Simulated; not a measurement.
# Competing defect configurations in rocksalt PbTe, charge +2

Calculated with an electronic-structure code (density functional theory, PAW, plane waves); no spin–orbit coupling unless a column names it. Supercell Te32Pb32Mg, charge +2, a = 12.880 Å, b = 12.880 Å, c = 12.880 Å, α = 90.00°, β = 90.00°, γ = 90.00°, the single k point (¼, ¼, ¼) without its symmetry partners. All starts hold the same atoms, so total energies compare directly. Each was relaxed with PBEsol in a fixed cell; other functionals are single points on PBEsol atoms.

Starts (places in fractions of the cell):
- start 1: Mg started midway between two neighbours at (0.375, 0.500, 0.500)
- start 2: an added Mg started as a split pair with a Te atom at (0.250, 0.500, 0.500)
- start 3: an added Mg started as a split pair with a Pb atom at (0.500, 0.500, 0.500)
- start 4: Mg started on a Te site and Te started in the widest void, 2.79 Å apart on the ideal sites at (0.250, 0.500, 0.500; 0.125, 0.375, 0.375)
- start 5: Mg started in the widest void at (0.375, 0.375, 0.375)
- start 6: Mg started at a second open point at (0.375, 0.375, 0.500)
- start 7: Mg started on a Pb site and Pb started in the widest void, 2.79 Å apart on the ideal sites at (0.500, 0.500, 0.500; 0.375, 0.375, 0.375)

**Question.** Which start is likely to end lowest, and by about how much?

**Answer.** PBEsol: start 1, start 2, start 3, start 4, start 5, start 6 (one structure), by 1.20 eV over the next; r²SCAN: start 1, start 2, start 3, start 4, start 5, start 6 (one structure), by 1.38 eV over the next.

| start | PBEsol energy above the lowest (eV) | r²SCAN energy above the lowest (eV) | moment (μB; PBEsol, r²SCAN) | nearest atoms at the end (Å) |
| --- | --- | --- | --- | --- |
| start 1 | 0.00 | 0.00 | 0 (no spin) | Te 2.77, Te 2.77, Te 2.78, Te 2.80 |
| start 2 | 0.00 | 0.00 | 0 (no spin) | Te 2.77, Te 2.78, Te 2.78, Te 2.79 |
| start 3 | 0.00 | 0.00 | 0 (no spin) | Te 2.78, Te 2.78, Te 2.78, Te 2.79 |
| start 4 | 0.00 | 0.00 | 0 (no spin) | Te 2.77, Te 2.77, Te 2.77, Te 2.81 |
| start 5 | 0.00 | 0.00 | 0 (no spin) | Te 2.78, Te 2.78, Te 2.78, Te 2.79 |
| start 6 | 0.00 | 0.00 | 0 (no spin) | Te 2.78, Te 2.78, Te 2.78, Te 2.79 |
| start 7 | 1.20 | 1.38 | 0 (no spin) | Te 2.77, Te 2.78, Te 2.78, Pb 3.35 |

The functionals agree on the lowest. By r²SCAN the Boltzmann weight of the second against the lowest is about 1e-07 at 1000 K, before site counts and vibrations. In start 1, start 2, start 3, start 4, start 6 an atom moved over 1.2 Å, so the end is another structure than the start's name says.

Nearest atoms count from the first placed atom, else from the first vacant site. Each end is a point of small forces, not tested as a minimum, and a lower structure may exist that no start reached.

Run times: 14 timed runs behind this (inputs of 65 atoms) took 6.6 to 37 s of wall time each (median 11 s), on one NVIDIA GB200 or GB300 GPU, with 8 threads of Arm Neoverse V2. For example: r2SCAN single point (7 runs), 6.6 to 11 s each; PBEsol relaxation (6 runs), 14 to 37 s each. Launch command of the longest: `dft run in.yaml --threads 8 --pin off --max-ram 118750MiB --runs-dir r --events-out ev --progress --plain --backend cuda --devices 0,`. The times give a sense of scale, and aren't a controlled comparison. The hosts were shared, and the program was a development build.
